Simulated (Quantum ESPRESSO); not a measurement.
# WC (Cmmm) in Quantum ESPRESSO: further runs, part 2 of 2

Quantum ESPRESSO 7.5.

**3. Wannier functions, PBEsol**

The input, pw.in:

```
&CONTROL
  calculation = 'scf'
  prefix = 'pwscf'
  outdir = './tmp'
  pseudo_dir = './pseudo'
  tprnfor = .true.
  tstress = .true.
  disk_io = 'low'
/
&SYSTEM
  ibrav = 0
  celldm(1) = 8
  nat = 2
  ntyp = 2
  ecutwfc = 82
  nbnd = 15
  occupations = 'smearing'
  smearing = 'fd'
  degauss = 0.00367493
/
&ELECTRONS
  conv_thr = 4d-10
  electron_maxstep = 120
  mixing_beta = 0.5
/
ATOMIC_SPECIES
W    183.8400 W.upf
C     12.0110 C.upf
CELL_PARAMETERS alat
  0.3874756121869  -0.5003139440722   0.0000000000000
  0.3874756121869   0.5003139440722   0.0000000000000
  0.0000000000000   0.0000000000000   1.0179532043354
ATOMIC_POSITIONS crystal
W      0.5000000000    0.5000000000    0.5000000000
C      0.0000000000    0.0000000000    0.0000000000
K_POINTS automatic
8 8 5 0 0 0
```

nscf.in is that of step 2.

The input, pw2wan.in:

```
&INPUTPP
  prefix = 'pwscf'
  outdir = './tmp'
  seedname = 'w'
  write_mmn = .true.
  write_amn = .true.
/
```

bands.in is that of step 2.

Changes to w.win since step 2:

```diff
@@ -3,3 +3,3 @@
 guiding_centres = true
-dis_froz_max = 15.5
+dis_froz_max = 14.5
 dis_num_iter = 600
@@ -7,3 +7,3 @@
 dis_conv_tol = 1.0d-9
-num_iter = 1200
+num_iter = 0
 search_shells = 100
```

Potentials or basis: PseudoDojo 0.4.1 SR PBEsol standard.

Launch:

```console
> OMP_NUM_THREADS=1 pw.x -in pw.in > pw.out
> OMP_NUM_THREADS=1 pw.x -in nscf.in > nscf.out
> wannier90.x -pp w
> OMP_NUM_THREADS=1 pw2wannier90.x -in pw2wan.in > pw2wan.out
> wannier90.x w
> OMP_NUM_THREADS=1 pw.x -in bands.in > bands.out
```

pw.out:

```text
This program is part of the open-source Quantum ESPRESSO suite
     for quantum simulation of materials; please cite
[... 9 lines left out ...]
     --------------------
     sticks:   dense  smooth     PW     G-vecs:    dense   smooth      PW
     Sum         651     651    201                20329    20329    3499

     Using Slab Decomposition

     bravais-lattice index     =            0
     lattice parameter (alat)  =       8.0000  a.u.
     unit-cell volume          =     202.0760 (a.u.)^3
     number of atoms/cell      =            2
     number of atomic types    =            2
     number of electrons       =        18.00
     number of Kohn-Sham states=           15
     kinetic-energy cutoff     =      82.0000  Ry
     charge density cutoff     =     328.0000  Ry
     scf convergence threshold =      4.0E-10
     mixing beta               =       0.5000
     number of iterations used =            8  plain     mixing
     Exchange-correlation= PBESOL
                           (   1   4  10   8   0   0   0)

     celldm(1)=   8.000000  celldm(2)=   0.000000  celldm(3)=   0.000000
     celldm(4)=   0.000000  celldm(5)=   0.000000  celldm(6)=   0.000000

     crystal axes: (cart. coord. in units of alat)
               a(1) = (   0.387476  -0.500314   0.000000 )
               a(2) = (   0.387476   0.500314   0.000000 )
               a(3) = (   0.000000   0.000000   1.017953 )

     reciprocal axes: (cart. coord. in units 2 pi/alat)
               b(1) = (  1.290404 -0.999373  0.000000 )
               b(2) = (  1.290404  0.999373 -0.000000 )
               b(3) = ( -0.000000  0.000000  0.982363 )

     PseudoPot. # 1 for W  read from file:
     W.upf
     Pseudo is Norm-conserving + core correction, Zval = 14.0
     Generated using ONCVPSP code by D. R. Hamann
     Using radial grid of 1396 points,  8 beta functions with:
                l(1) =   0
                l(2) =   0
                l(3) =   1
                l(4) =   1
                l(5) =   2
                l(6) =   2
                l(7) =   3
                l(8) =   3

     PseudoPot. # 2 for C  read from file:
     C.upf
     Pseudo is Norm-conserving + core correction, Zval =  4.0
     Generated using ONCVPSP code by D. R. Hamann
     Using radial grid of 1248 points,  4 beta functions with:
                l(1) =   0
                l(2) =   0
                l(3) =   1
                l(4) =   1

     atomic species   valence    mass     pseudopotential
     W                14.00   183.84000     W ( 1.00)
     C                 4.00    12.01100     C ( 1.00)

      8 Sym. Ops., with inversion, found

   Cartesian axes

     site n.     atom                  positions (alat units)
         1        W      tau(   1) = (   0.3874756   0.0000000   0.5089766  )
         2        C      tau(   2) = (   0.0000000   0.0000000   0.0000000  )

     number of k points=    63  Fermi-Dirac smearing, width (Ry)=  0.0037
                       cart. coord. in units 2pi/alat
        k(    1) = (   0.0000000   0.0000000   0.0000000), wk =   0.0062500
        k(    2) = (   0.0000000   0.0000000   0.1964727), wk =   0.0125000
        k(    3) = (   0.0000000   0.0000000   0.3929454), wk =   0.0125000
        k(    4) = (   0.1613005   0.1249216   0.0000000), wk =   0.0250000
        k(    5) = (   0.1613005   0.1249216   0.1964727), wk =   0.0500000
        k(    6) = (   0.1613005   0.1249216   0.3929454), wk =   0.0500000
[... 55 lines left out ...]
        k(   62) = (  -1.2904038   0.0000000   0.1964727), wk =   0.0125000
        k(   63) = (  -1.2904038   0.0000000   0.3929454), wk =   0.0125000

     Dense  grid:    20329 G-vectors     FFT dimensions: (  30,  30,  48)

     Initial potential from superposition of free atoms

     starting charge      17.9995, renormalised to      18.0000
     Starting wfcs are   14 randomized atomic wfcs +    1 random wfcs

     Self-consistent Calculation

     iteration #  1     ecut=    82.00 Ry     beta= 0.50
     Davidson diagonalization with overlap
     ethr =  1.00E-02,  avg # of iterations =  3.9

     Threshold (ethr) on eigenvalues was too large:
     Diagonalizing with lowered threshold

     Davidson diagonalization with overlap
     ethr =  5.76E-04,  avg # of iterations =  1.2

     total energy              =    -163.22933021 Ry
     estimated scf accuracy    <       0.10550958 Ry
[... 57 lines left out ...]
     iteration # 10     ecut=    82.00 Ry     beta= 0.50
     Davidson diagonalization with overlap
     ethr =  6.43E-12,  avg # of iterations =  3.2

     End of self-consistent calculation

          k = 0.0000 0.0000 0.0000 (  2565 PWs)   bands (ev):

   -61.1654 -25.4421 -24.8143 -24.5450   1.2392   7.9940  10.2094  10.3098
    15.3944  15.6215  15.6717  16.2591  16.2993  16.4551  25.0987
[... 293 lines left out ...]
   -61.0368 -25.5902 -25.3569 -25.2507   4.8945   8.3257  10.3251  11.0952
    12.7128  14.5331  15.3376  16.1240  17.0234  18.1950  22.2037

          k =-1.2904 0.0000 0.0000 (  2548 PWs)   bands (ev):

   -61.0146 -25.7562 -25.4458 -25.2127   5.3039   9.8429  10.1742  10.9544
    12.6287  12.8265  13.3455  14.5435  19.7055  20.3914  24.0356

          k =-1.2904 0.0000 0.1965 (  2542 PWs)   bands (ev):

   -61.0146 -25.7560 -25.4456 -25.2141   5.5337   9.1906   9.2245  11.4294
    12.3866  13.3564  14.4362  15.5627  19.6510  19.7063  23.0962

          k =-1.2904 0.0000 0.3929 (  2512 PWs)   bands (ev):

   -61.0145 -25.7556 -25.4452 -25.2164   6.0830   8.1057   8.5726  10.7479
    13.6931  14.2097  15.9556  16.9559  18.0934  19.7077  21.3988

     the Fermi energy is    13.5013 ev

!    total energy              =    -163.25935333 Ry
     estimated scf accuracy    <          2.3E-10 Ry
     smearing contrib. (-TS)   =      -0.00122728 Ry
     internal energy E=F+TS    =    -163.25812605 Ry

     The total energy is F=E-TS. E is the sum of the following terms:
     one-electron contribution =     -39.76317294 Ry
     hartree contribution      =      26.55232199 Ry
     xc contribution           =     -36.50362007 Ry
     ewald contribution        =    -113.54365502 Ry

     convergence has been achieved in  10 iterations

     Forces acting on atoms (cartesian axes, Ry/au):

     atom    1 type  1   force =     0.00000000    0.00000000    0.00000000
     atom    2 type  2   force =     0.00000000    0.00000000    0.00000000

     Total force =     0.000000     Total SCF correction =     0.000000

     Computing stress (Cartesian axis) and pressure

          total   stress  (Ry/bohr**3)                   (kbar)     P=     -369.57
  -0.00277915   0.00000000   0.00000000         -408.83        0.00        0.00
  -0.00000000  -0.00057110   0.00000000           -0.00      -84.01        0.00
   0.00000000   0.00000000  -0.00418667            0.00        0.00     -615.88

=------------------------------------------------------------------------------=
   JOB DONE.
=------------------------------------------------------------------------------=
```

What came out:

| Property | Result |
| --- | --- |
| Free energy | -2221.2567 eV |
| Pressure | -37.0 GPa |
| Band gap on the k mesh | none (metal or under the smearing width) |
| Total Wannier spread | 19.95 Å² over 13 functions |
| RMS miss of the Wannier bands | 0.033 eV |

Levels at the corners of the path, in eV from the Fermi level:
```tsv
point	band 5	band 6	band 7	band 8	band 9	band 10	band 11	band 12	band 13	band 14
Γ	-12.26	-5.51	-3.29	-3.19	1.89	2.12	2.17	2.76	2.80	2.95
X	-8.12	-3.02	-2.95	-2.68	-2.50	-2.15	2.06	2.59	3.12	8.66
S	-9.02	-5.83	-4.77	-3.62	1.92	1.96	2.63	3.57	4.42	4.75
R	-9.57	-4.39	-3.96	-2.45	-0.59	0.27	2.29	2.44	2.65	6.49
A	-7.82	-4.91	-4.56	-2.54	0.59	1.36	1.71	1.92	2.68	7.19
Z	-11.30	-7.91	-3.27	-2.61	0.26	2.10	2.67	3.73	4.49	6.19
Γ	-12.26	-5.51	-3.29	-3.19	1.89	2.12	2.17	2.76	2.80	2.95
Y	-8.20	-3.66	-3.33	-2.55	-0.87	-0.67	-0.16	1.04	6.20	6.89
X1	-8.12	-3.02	-2.95	-2.68	-2.50	-2.15	2.06	2.59	3.12	8.66
A1	-7.82	-4.91	-4.56	-2.54	0.59	1.36	1.71	1.92	2.68	7.19
T	-7.27	-5.62	-5.01	-2.84	0.27	1.12	2.72	3.70	4.20	6.21
Y	-8.20	-3.66	-3.33	-2.55	-0.87	-0.67	-0.16	1.04	6.20	6.89
Z	-11.30	-7.91	-3.27	-2.61	0.26	2.10	2.67	3.73	4.49	6.19
T	-7.27	-5.62	-5.01	-2.84	0.27	1.12	2.72	3.70	4.20	6.21
```

Wannier functions:
```csv
function,nearest atom,distance (Å),spread (Å²),on-site energy from the reference level (eV)
1,1 W,0.00,2.48,4.80
2,1 W,0.00,2.73,9.95
3,1 W,0.00,2.87,11.99
4,1 W,0.00,3.03,12.10
5,1 W,0.00,1.19,0.51
6,1 W,0.00,1.21,0.42
7,1 W,0.00,1.33,0.25
8,1 W,0.00,1.16,0.29
9,1 W,0.00,0.98,0.74
10,2 C,0.00,0.76,-7.85
11,2 C,0.00,0.72,0.42
12,2 C,0.00,0.75,0.57
13,2 C,0.00,0.74,0.47
```

Parts of the spread (Å²): invariant 11.54, diagonal 0.000, off-diagonal 8.41, total 19.95. Against the direct bands the interpolation misses by 33 meV (root mean square) and 307 meV at most, for states up to 1 eV over the reference level.

Caveat: the pressure on the cell as given is tens of GPa; spin-orbit coupling is left out, which moves the levels of the heavy elements.

**4. Wannier functions, PBEsol**

pw.in is that of step 3.

nscf.in is that of step 3.

pw2wan.in: that of step 3 with these lines changed.

```diff
@@ -6,2 +6,6 @@
   write_amn = .true.
+  scdm_proj = .true.
+  scdm_entanglement = 'erfc'
+  scdm_mu = 17.5
+  scdm_sigma = 1
 /
```

bands.in is that of step 3.

Changes to w.win since step 3:

```diff
@@ -2,8 +2,5 @@
 num_bands = 22
-guiding_centres = true
-dis_froz_max = 14.5
-dis_num_iter = 600
-dis_mix_ratio = 0.5
-dis_conv_tol = 1.0d-9
-num_iter = 0
+auto_projections = true
+dis_num_iter = 0
+num_iter = 1200
 search_shells = 100
@@ -18,6 +15,2 @@
 exclude_bands = 1-4
-begin projections
-W: s;p;d
-C: s;p
-end projections
 begin unit_cell_cart
```

Potentials or basis: PseudoDojo 0.4.1 SR PBEsol standard.

Launch:

```console
> OMP_NUM_THREADS=1 pw.x -in pw.in > pw.out
> OMP_NUM_THREADS=1 pw.x -in nscf.in > nscf.out
> wannier90.x -pp w
> OMP_NUM_THREADS=1 pw2wannier90.x -in pw2wan.in > pw2wan.out
> wannier90.x w
> OMP_NUM_THREADS=1 pw.x -in bands.in > bands.out
```

pw.out:

```text
This program is part of the open-source Quantum ESPRESSO suite
     for quantum simulation of materials; please cite
[... 9 lines left out ...]
     --------------------
     sticks:   dense  smooth     PW     G-vecs:    dense   smooth      PW
     Sum         651     651    201                20329    20329    3499

     Using Slab Decomposition

     bravais-lattice index     =            0
     lattice parameter (alat)  =       8.0000  a.u.
     unit-cell volume          =     202.0760 (a.u.)^3
     number of atoms/cell      =            2
     number of atomic types    =            2
     number of electrons       =        18.00
     number of Kohn-Sham states=           15
     kinetic-energy cutoff     =      82.0000  Ry
     charge density cutoff     =     328.0000  Ry
     scf convergence threshold =      4.0E-10
     mixing beta               =       0.5000
     number of iterations used =            8  plain     mixing
     Exchange-correlation= PBESOL
                           (   1   4  10   8   0   0   0)

     celldm(1)=   8.000000  celldm(2)=   0.000000  celldm(3)=   0.000000
     celldm(4)=   0.000000  celldm(5)=   0.000000  celldm(6)=   0.000000

     crystal axes: (cart. coord. in units of alat)
               a(1) = (   0.387476  -0.500314   0.000000 )
               a(2) = (   0.387476   0.500314   0.000000 )
               a(3) = (   0.000000   0.000000   1.017953 )

     reciprocal axes: (cart. coord. in units 2 pi/alat)
               b(1) = (  1.290404 -0.999373  0.000000 )
               b(2) = (  1.290404  0.999373 -0.000000 )
               b(3) = ( -0.000000  0.000000  0.982363 )

[... 100 lines left out ...]
        k(   63) = (  -1.2904038   0.0000000   0.3929454), wk =   0.0125000

     Dense  grid:    20329 G-vectors     FFT dimensions: (  30,  30,  48)

     Initial potential from superposition of free atoms

     starting charge      17.9995, renormalised to      18.0000
     Starting wfcs are   14 randomized atomic wfcs +    1 random wfcs

     Self-consistent Calculation

     iteration #  1     ecut=    82.00 Ry     beta= 0.50
     Davidson diagonalization with overlap
     ethr =  1.00E-02,  avg # of iterations =  3.9

     Threshold (ethr) on eigenvalues was too large:
     Diagonalizing with lowered threshold

     Davidson diagonalization with overlap
     ethr =  5.76E-04,  avg # of iterations =  1.2

     total energy              =    -163.22933021 Ry
     estimated scf accuracy    <       0.10550958 Ry
[... 57 lines left out ...]
     iteration # 10     ecut=    82.00 Ry     beta= 0.50
     Davidson diagonalization with overlap
     ethr =  6.43E-12,  avg # of iterations =  3.2

     End of self-consistent calculation

          k = 0.0000 0.0000 0.0000 (  2565 PWs)   bands (ev):

   -61.1654 -25.4421 -24.8143 -24.5450   1.2392   7.9940  10.2094  10.3098
    15.3944  15.6215  15.6717  16.2591  16.2993  16.4551  25.0987
[... 308 lines left out ...]
   -61.0145 -25.7556 -25.4452 -25.2164   6.0830   8.1057   8.5726  10.7479
    13.6931  14.2097  15.9556  16.9559  18.0934  19.7077  21.3988

     the Fermi energy is    13.5013 ev

!    total energy              =    -163.25935333 Ry
     estimated scf accuracy    <          2.3E-10 Ry
     smearing contrib. (-TS)   =      -0.00122728 Ry
     internal energy E=F+TS    =    -163.25812605 Ry

     The total energy is F=E-TS. E is the sum of the following terms:
     one-electron contribution =     -39.76317294 Ry
     hartree contribution      =      26.55232199 Ry
     xc contribution           =     -36.50362007 Ry
     ewald contribution        =    -113.54365502 Ry

     convergence has been achieved in  10 iterations

     Forces acting on atoms (cartesian axes, Ry/au):

     atom    1 type  1   force =     0.00000000    0.00000000    0.00000000
     atom    2 type  2   force =     0.00000000    0.00000000    0.00000000

     Total force =     0.000000     Total SCF correction =     0.000000

     Computing stress (Cartesian axis) and pressure

          total   stress  (Ry/bohr**3)                   (kbar)     P=     -369.57
  -0.00277915   0.00000000   0.00000000         -408.83        0.00        0.00
   0.00000000  -0.00057110   0.00000000            0.00      -84.01        0.00
   0.00000000   0.00000000  -0.00418667            0.00        0.00     -615.88

=------------------------------------------------------------------------------=
   JOB DONE.
=------------------------------------------------------------------------------=
```

nscf.out:

```text
This program is part of the open-source Quantum ESPRESSO suite
     for quantum simulation of materials; please cite
         "P. Giannozzi et al., J. Phys.:Condens. Matter 21 395502 (2009);
         "P. Giannozzi et al., J. Phys.:Condens. Matter 29 465901 (2017);
         "P. Giannozzi et al., J. Chem. Phys. 152 154105 (2020);
     in publications or presentations arising from this work. More details at

[... 86 lines left out ...]

     Number of k-points >= 100: set verbosity='high' to print the bands.

     the Fermi energy is    13.6592 ev
     (compare with:    13.5013 eV, computed in scf)

=------------------------------------------------------------------------------=
   JOB DONE.
=------------------------------------------------------------------------------=
```

w-pp.out:

```text
b_k Directions (Ang^-1)                          |
 |                           -----------------------                          |
 |            No.           x           y           z                         |
 |            ---        --------------------------------                     |
 |             1         0.000000    0.000000    0.364503                     |
 |             2         0.319200    0.247209    0.000000                     |
 |             3         0.319200   -0.247209    0.000000                     |
 |             4         0.000000   -0.494419    0.000000                     |
 +----------------------------------------------------------------------------+

 *============================================================================*

 Starting a new Wannier90 calculation ...

 Exiting... w.nnkp written.
```

What came out:

| Item | Value |
| --- | --- |
| Free energy | -2221.2567 eV |
| Pressure | -37.0 GPa |
| Band gap on the k mesh | none (metal or under the smearing width) |
| Total Wannier spread | 25.13 Å² over 13 functions |
| RMS miss of the Wannier bands | 0.034 eV |

Levels at the corners of the path, in eV from the Fermi level:
| point | band 7 | band 8 | band 9 | band 10 | band 11 | band 12 |
| --- | --- | --- | --- | --- | --- | --- |
| Γ | -3.29 | -3.19 | 1.89 | 2.12 | 2.17 | 2.76 |
| X | -2.95 | -2.68 | -2.50 | -2.15 | 2.06 | 2.59 |
| S | -4.77 | -3.62 | 1.92 | 1.96 | 2.63 | 3.57 |
| R | -3.96 | -2.45 | -0.59 | 0.27 | 2.29 | 2.44 |
| A | -4.56 | -2.54 | 0.59 | 1.36 | 1.71 | 1.92 |
| Z | -3.27 | -2.61 | 0.26 | 2.10 | 2.67 | 3.73 |
| Γ | -3.29 | -3.19 | 1.89 | 2.12 | 2.17 | 2.76 |
| Y | -3.33 | -2.55 | -0.87 | -0.67 | -0.16 | 1.04 |
| X1 | -2.95 | -2.68 | -2.50 | -2.15 | 2.06 | 2.59 |
| A1 | -4.56 | -2.54 | 0.59 | 1.36 | 1.71 | 1.92 |
| T | -5.01 | -2.84 | 0.27 | 1.12 | 2.72 | 3.70 |
| Y | -3.33 | -2.55 | -0.87 | -0.67 | -0.16 | 1.04 |
| Z | -3.27 | -2.61 | 0.26 | 2.10 | 2.67 | 3.73 |
| T | -5.01 | -2.84 | 0.27 | 1.12 | 2.72 | 3.70 |

Wannier functions:
```tsv
function	nearest atom	distance (Å)	spread (Å²)	on-site energy from the reference level (eV)
1	2 C	0.39	0.78	-0.81
2	2 C	0.40	0.81	-1.09
3	2 C	0.41	0.79	-1.14
4	1 W	0.08	1.25	0.93
5	1 W	0.22	1.85	2.21
6	1 W	0.96	3.16	5.55
7	1 W	0.91	2.47	4.57
8	1 W	0.87	2.47	4.41
9	1 W	0.03	1.24	1.50
10	2 C	0.42	0.77	-1.08
11	1 W	0.01	1.24	1.28
12	1 W	1.12	3.38	6.36
13	1 W	1.45	4.92	7.04
```

Parts of the spread (Å²): invariant 16.89, diagonal 0.803, off-diagonal 7.44, total 25.13. Against the direct bands the interpolation misses by 34 meV (root mean square) and 237 meV at most, for states up to 1 eV over the reference level.

Caveat: the pressure on the cell as given is tens of GPa; spin-orbit coupling is left out, which moves the levels of the heavy elements.

**5. Overview**

| projections | iterations | gap on the mesh (eV) | pressure (GPa) |
| --- | --- | --- | --- |
| W spd, C sp | - | none | -37.0 |
| W spd, C sp | 0 | none | -37.0 |
| - | - | none | -37.0 |

Alike in all rows: task Wannier functions; level PBEsol; potentials or basis PseudoDojo 0.4.1 SR PBEsol standard; no spin polarisation; cell as given; k mesh 8 × 8 × 5; cutoff (eV) 1116; smearing fermi-dirac 0.05 eV.

Every run on the cell as given and a fine mesh finds a metal.

Caveats: the pressure on the cell as given is tens of GPa; spin-orbit coupling is left out, which moves the levels of the heavy elements; the Wannier minimisation didn't converge (some runs).

Total energies depend on the potentials used, so only differences within one code and one set of settings carry meaning.
